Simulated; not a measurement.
## A N vacancy in β-Si3N4, 41 atoms, charge +3

These are results of DFT, PBEsol, PAW, plane waves, not measurements.

Command:

```sh
dft run in.yaml --threads 7 --pin off --max-ram 13300MiB --runs-dir r --events-out ev --progress --plain
```

The input less its lattice and atoms (starting moments on atoms near the defect: 2 μB in all):

```yaml
kpoints:
  mp_grid: { grid: [1, 1, 1] }
hamiltonian:
  xc: pbesol
total_charge: 3
magnetization:
  spin_polarized: true
scf:
  occupations: { method: fermi_dirac, width: 0.01 }
relax:
  f_tol: 0.03
  max_steps: 80
  escape_saddle: false
  adjacent_minimum: "off"
output:
  forces: true
  eigenvalues: true
  populations: true
  charged_corrections: { epsilon: 8 }
```

Start:

```xyz
41
Lattice="7.6247 0.0000 0.0000 -3.8124 6.6032 0.0000 0.0000 0.0000 8.7313" Properties=species:S:1:pos:R:3 pbc="T T T"
Si   -1.5844    5.0653    0.7750
Si   -1.5757    5.0797    3.6317
Si   -1.5975    5.0746    6.5584
Si    0.2121    2.6760    0.7651
Si    0.2348    2.6878    3.5748
Si    0.2223    2.6994    6.5687
Si    1.3597    5.4211    0.7213
Si    1.3892    5.4610    3.6272
Si    1.3922    5.4558    6.5715
Si    5.4212    1.5323    2.1859
Si    5.4190    1.5163    5.0956
Si    5.4183    1.5332    7.9984
Si    3.6068    3.9286    2.1911
Si    3.5925    3.9355    5.0625
Si    3.5911    3.9383    7.9809
Si    2.4414    1.1889    2.1764
Si    2.4416    1.1386    5.1000
Si    2.4552    1.1508    7.9878
N    -0.0109    4.4029    0.7331
N    -0.0086    4.4021    3.6065
N     0.0216    4.4341    6.5465
N     3.8304    2.2019    2.1691
N     3.8159    2.2455    5.1050
N     3.7625    2.1902    8.0023
N     2.3570    0.2186    0.7114
N     2.4028    0.1842    3.6314
N     2.3804    0.2051    6.5447
N     6.2349    1.9865    0.7177
N     6.2454    1.9842    3.6667
N     6.2448    1.9578    6.5612
N     2.7841    4.4459    0.7087
N     2.7793    4.3552    6.5513
N     1.3893    6.4292    2.2122
N     1.4201    6.3928    5.0786
N     1.4381    6.3779    8.0459
N    -2.4413    4.5945    2.2114
N    -2.4728    4.5989    5.1119
N    -2.4478    4.6385    7.9634
N     1.0290    2.1743    2.1590
N     1.0187    2.1766    5.0708
N     1.0084    2.2057    7.9787
```

Steps:

| step | energy less the first (eV) | largest force component (eV/Å) |
| --- | --- | --- |
| start | 0.000 | 2.203 |
| 1 | -0.612 | 1.499 |
| 2 | -0.968 | 0.357 |
| 3 | -0.988 | 0.069 |
| 4 | -0.989 | 0.020 |

A structure on the way, about -0.61 eV from the start:

```
Si N
1.0
     7.62472    0.00000    0.00000
    -3.81236    6.60320    0.00000
     0.00000    0.00000    8.73130
Si N
18 23
Cartesian
  -1.5983 5.0801 0.7620
  -1.5665 5.0872 3.6319
  -1.6103 5.0864 6.5529
  0.2061 2.6786 0.7573
  0.2244 2.6747 3.6066
  0.2165 2.6883 6.5604
  1.3663 5.4274 0.7156
  1.3773 5.4665 3.6293
  1.3829 5.4483 6.5570
  5.4191 1.5233 2.1893
  5.4305 1.5171 5.0827
  5.4250 1.5273 8.0000
  3.6094 3.9229 2.1900
  3.6101 3.9218 5.0718
  3.5943 3.9339 7.9865
  2.4247 1.1735 2.1872
  2.4277 1.1423 5.0945
  2.4453 1.1564 7.9978
  -0.0175 4.4080 0.7309
  0.0086 4.3923 3.6237
  0.0006 4.4218 6.5309
  3.8147 2.1957 2.2015
  3.8176 2.2168 5.0692
  3.7855 2.1915 8.0055
  2.3691 0.2189 0.7174
  2.3993 0.1931 3.6384
  2.3927 0.2132 6.5490
  6.2319 1.9893 0.7232
  6.2476 1.9790 3.6517
  6.2405 1.9665 6.5553
  2.7791 4.4262 0.7179
  2.7775 4.3754 6.5443
  1.4177 6.4087 2.1980
  1.4356 6.3910 5.0819
  1.4207 6.3813 8.0216
  -2.4431 4.6174 2.2122
  -2.4589 4.6272 5.0892
  -2.4448 4.6316 7.9788
  1.0248 2.1870 2.1725
  1.0276 2.1911 5.0838
  1.0099 2.2068 7.9901
```

End:

```xyz
41
Lattice="7.6247 0.0000 0.0000 -3.8124 6.6032 0.0000 0.0000 0.0000 8.7313" Properties=species:S:1:pos:R:3 pbc="T T T"
Si   -1.6326    5.1011    0.7351
Si   -1.5887    5.0916    3.6366
Si   -1.6322    5.1005    6.5383
Si    0.2092    2.6691    0.7373
Si    0.2154    2.6413    3.6365
Si    0.2092    2.6690    6.5358
Si    1.3890    5.4481    0.7307
Si    1.3443    5.4876    3.6365
Si    1.3888    5.4482    6.5427
Si    5.4343    1.5273    2.1916
Si    5.4340    1.5277    5.0814
Si    5.4217    1.5164    8.0025
Si    3.5998    3.9184    2.2028
Si    3.6000    3.9192    5.0700
Si    3.5926    3.9102    8.0024
Si    2.4110    1.1476    2.1911
Si    2.4103    1.1477    5.0819
Si    2.4186    1.1555    8.0023
N    -0.0213    4.4088    0.7328
N     0.0291    4.3820    3.6364
N    -0.0211    4.4085    6.5398
N     3.8127    2.1964    2.2065
N     3.8120    2.1968    5.0674
N     3.8153    2.1920    8.0022
N     2.3983    0.2146    0.7236
N     2.4340    0.2005    3.6367
N     2.3990    0.2144    6.5494
N     6.2438    1.9760    0.7230
N     6.2503    1.9840    3.6366
N     6.2433    1.9765    6.5503
N     2.7775    4.4083    0.7373
N     2.7779    4.4088    6.5358
N     1.4497    6.3922    2.1886
N     1.4495    6.3924    5.0847
N     1.4070    6.3867    8.0023
N    -2.4533    4.6456    2.2115
N    -2.4526    4.6450    5.0620
N    -2.4490    4.6319    8.0022
N     1.0358    2.1973    2.1822
N     1.0355    2.1975    5.0909
N     1.0236    2.2030    8.0021
```

The calculation finished and met its thresholds.

Time: 32 s of wall time on 7 threads of a Neoverse-V2 processor, on a host shared with other runs; peak host memory 0.88 GiB.

Q: How much energy did the relaxation gain, and which atom moved most?

A: 0.99 eV in 4 steps, from a start with small random displacements; atom 5 (Si) moved 0.08 Å, the median atom 0.04 Å (drift of the whole cell removed).

The moment started at 2 μB and ended at 0.0 μB; no other spin state is shown. The program warned that the state may not be the lowest.
